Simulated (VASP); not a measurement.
**A VASP 6.6.1 single-point calculation on HgSe**

INCAR

```
EDIFF = 1E-7
LCHARG = .FALSE.
NELM = 77
IBRION = -1
ISIF = 2
SIGMA = 0.02
ENCUT = 520
NSW = 0
LREAL = .FALSE.
NBANDS = 16
LWAVE = .FALSE.
ISMEAR = -1
GGA = PE
PREC = Accurate
LASPH = .TRUE.
```

KPOINTS

```
KPOINTS created by Atomic Simulation Environment
0
Gamma
6 6 6
0 0 0
```

POSCAR

```
Hg Se
 1.0000000000000000
    -0.0000000000000000    3.0926650971584833    3.0926650971584833
     3.0926650971584833    0.0000000000000000    3.0926650971584833
     3.0926650971584833    3.0926650971584833    0.0000000000000000
 Hg  Se
   1   1
Cartesian
  0.0000000000000000  0.0000000000000000  0.0000000000000000
  1.5463325485792414  1.5463325485792414  1.5463325485792414
```

The recommended PBE PAW datasets give the neutral cell 18 valence electrons.

Command

```
mpirun -np 1 vasp_std
```

Problem. Predict the outcome of this run.

Solution. It converged. Results: gap between bands v and c on the k mesh 0.00 eV; least direct gap on the k mesh 0.00 eV; pressure 1.9 GPa. Band v is the last that the valence electrons fill when counted band by band, and c is the next.

OSZICAR

```
N       E                     dE             d eps       ncg     rms          rms(c)
DAV:   1     0.111423639024E+03    0.11142E+03   -0.84153E+03   512   0.992E+02
DAV:   2    -0.324857273299E+00   -0.11175E+03   -0.10403E+03   584   0.237E+02
DAV:   3    -0.435854520997E+01   -0.40337E+01   -0.40221E+01   640   0.471E+01
DAV:   4    -0.437488931908E+01   -0.16344E-01   -0.16343E-01   632   0.302E+00
DAV:   5    -0.437498143975E+01   -0.92121E-04   -0.92120E-04   672   0.202E-01    0.710E+00
DAV:   6    -0.407823022200E+01    0.29675E+00   -0.49251E-01   744   0.974E+00    0.567E+00
DAV:   7    -0.406826297613E+01    0.99672E-02   -0.11428E-01   544   0.238E+00    0.258E+00
DAV:   8    -0.406754770132E+01    0.71527E-03   -0.13630E-02   560   0.139E+00    0.189E-01
DAV:   9    -0.406741487225E+01    0.13283E-03   -0.14990E-03   648   0.541E-01    0.621E-02
DAV:  10    -0.406742258212E+01   -0.77099E-05   -0.15086E-04   616   0.150E-01    0.321E-02
DAV:  11    -0.406743980066E+01   -0.17219E-04   -0.60395E-05   584   0.773E-02    0.244E-02
DAV:  12    -0.406743806238E+01    0.17383E-05   -0.91979E-06   616   0.406E-02    0.723E-03
DAV:  13    -0.406743808042E+01   -0.18042E-07   -0.61334E-07   656   0.487E-03
   1 F= -.40674381E+01 E0= -.40672612E+01  d E =-.353734E-03
```

Standard output (part)

```
POSCAR found type information on POSCAR HgSe
 POSCAR found :  2 types and       2 ions
 LDA part: xc-table for (Slater+PW92), standard interpolation
 POSCAR, INCAR and KPOINTS ok, starting setup
 WAVECAR not read
 entering main loop
```

On sound settings PBE gives a gap of 0.00 eV on its mesh and a pressure of 1.9 GPa for the intended cell.

The VASP run behind this (2 atoms in its input) needed 17 s on one MPI rank of Intel Xeon Platinum 8488C. The host was shared with other jobs.
